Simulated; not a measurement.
Level of theory: DFT PBE, scalar-relativistic, plane waves, PAW. Settings: cutoff 420 eV, Γ-centred meshes spaced at most about 0.3 Å⁻¹, and about 0.25 Å⁻¹ or finer for metals (2π included), Gaussian smearing. Spin is collinear in cells that carry moments; the others ran without spin or lost their moments.

Each guess is relaxed in cell and atoms at zero pressure, on a coarse mesh first where it starts far from rest and then on a converged one. The steps can't lower the symmetry of the start, but it can rise. Energies are static (0 K, no zero-point motion).

Two unrelaxed guesses for Sr3NbO2:

A.

```
CELL_PARAMETERS angstrom
3.37010 0.00000 0.00000
0.00000 3.37010 0.00000
0.00000 0.00000 10.32945
ATOMIC_POSITIONS crystal
Sr 0.50000 0.50000 0.18173
Sr 0.50000 0.50000 0.50000
Sr 0.50000 0.50000 0.81827
Nb 0.00000 0.00000 0.00000
O 0.00000 0.00000 0.33928
O 0.00000 0.00000 0.66072
```

B.

```
CELL_PARAMETERS angstrom
2.78187 -4.68072 0.00000
2.78187 4.68072 0.00000
0.00000 0.00000 4.38891
ATOMIC_POSITIONS crystal
Sr 0.16240 0.83760 0.00000
Sr 0.83760 0.16240 0.00000
Sr 0.00000 0.00000 0.50000
Nb 0.50000 0.50000 0.00000
O 0.00000 0.50000 0.50000
O 0.50000 0.00000 0.50000
```

Question: Which guess leads to the lower structure, and by how much?

Answer: A ends lower, by 0.34 eV/atom. A: P4/mmm at 19.6 Å³/atom → P4/mmm at 19.5 Å³/atom; B: Cmmm at 19.0 Å³/atom → Cmmm at 30.1 Å³/atom. Counting O atoms around Nb and Sr (those within 1.25 times the shortest such distance or 1.15 times the sum of covalent radii, 1.27 where that leaves under three; a plus sign parts nearer from farther groups; the shortest distance is added where it exceeds 1.18 times the sum of covalent radii; a slash parts the counts of unlike sites), the end of A has Sr 4/8, Nb 2+8 from 4.4 Å and the end of B has Sr 4/4 from 4.3 Å, Nb 8 from 4.6 Å. End of A. Conventional cell: a = 3.129 Å, c = 11.929 Å. Sr on a site of symmetry 4mm has 4 O at 2.70 Å, 5 Sr at 3.11–3.13 Å and 4 Nb at 3.62 Å; around Nb lie 4 Nb at 3.13 Å and 8 Sr at 3.62 Å; O is surrounded by 8 Sr at 2.70–2.71 Å and 5 O at 3.13 Å; 1 more site not described. End of B. Conventional cell: a = 6.568 Å, b = 15.885 Å, c = 3.458 Å. Sr on a site of symmetry m2m is surrounded by 4 O at 2.44 Å, 4 Sr at 3.44–3.46 Å and 1 Nb at 3.46 Å; around Nb lie 2 Nb at 3.46 Å, 2 Sr at 3.46 Å and 4 Sr at 3.71 Å; O has 4 Sr at 2.44 Å; 1 more site not described.

Ends held by symmetry can be saddle points. Neither end is the lowest form computed: that has space group P6/mmm (No. 191) and lies 5 meV/atom below the better end. In P4/mmm an odd number of electrons in the primitive cell allows no gap without spin; a larger cell or a magnetic state could open one. A magnetic state wasn't ruled out in cells without spin, among them P4/mmm. Another magnetic order may lie lower. Some structure types and database cells were kept out of the candidates from the start, so a known form may be missing.
